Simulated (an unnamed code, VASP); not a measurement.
**ZrC: VASP beside the unnamed code**

Contents of INCAR:

```
  PREC = Accurate
  ENCUT = 600
  EDIFF = 1E-6
  ISMEAR = -1
  SIGMA = 0.05
  LREAL = False
  LASPH = True
  NELM = 80
  ALGO = Normal
  ISIF = 3
  LWAVE = False
  LCHARG = False
  GGA = PE
  IBRION = 2
  NSW = 100
  EDIFFG = -0.005
```

KPOINTS

```
Automatic mesh
0
Gamma
  14 14 14
```

The input POSCAR:

```
ZrC
1.0
    0.0000000000      2.2322827293      2.2322827293
    2.2322827293      0.0000000000      2.2322827293
    2.2322827293      2.2322827293      0.0000000000
Zr C
1 1
Direct
    0.0000000000      0.0000000000      0.0000000000
    0.5000000000      0.5000000000      0.5000000000
```

Input for the unnamed code:

```yaml
crystal:
  lattice:
    - [0.0, 2.2322827293, 2.2322827293]
    - [2.2322827293, 0.0, 2.2322827293]
    - [2.2322827293, 2.2322827293, 0.0]
  atoms:
    - { symbol: Zr, position: [0.0, 0.0, 0.0] }
    - { symbol: C, position: [0.5, 0.5, 0.5] }
kpoints:
  mp_grid: { grid: [14, 14, 14] }
scf:
  occupations: { method: fermi_dirac, width: 0.05 }
hamiltonian:
  xc: pbe
  pseudopotentials: { kind: paw }
output:
  forces: true
  stress: true
relax:
  f_tol: 0.005
  max_steps: 80
  cell: {}
```

Alike in both runs: task relaxation of cell and atoms; functional PBE; k mesh 14 × 14 × 14; occupations fermi-dirac, width 0.05 eV; no spin polarisation.

|  | VASP | unnamed code |
| --- | --- | --- |
| version | VASP 6.6.1 | unnamed code |
| potentials or method | VASP PAW PBE potentials, release 64 (Zr_sv, C) | PAW with the unnamed code's default frozen-core files, scalar-relativistic |
| plane-wave cutoff (eV) | 600 | 420 |
| valence electrons in the cell | 16 | 16 |

|  | VASP | unnamed code | unnamed code less VASP |
| --- | --- | --- | --- |
| relaxed volume (Å³/atom) | 13.06 | 13.05 | -0.012 |
| relaxed cell length with the largest relative difference (Å) | 3.330 | 3.329 | -0.0010 |
| energy change over the relaxation (meV/atom) | -260 | -258 | +2.6 |

Caveats: the volume moved by over 15 % (VASP).
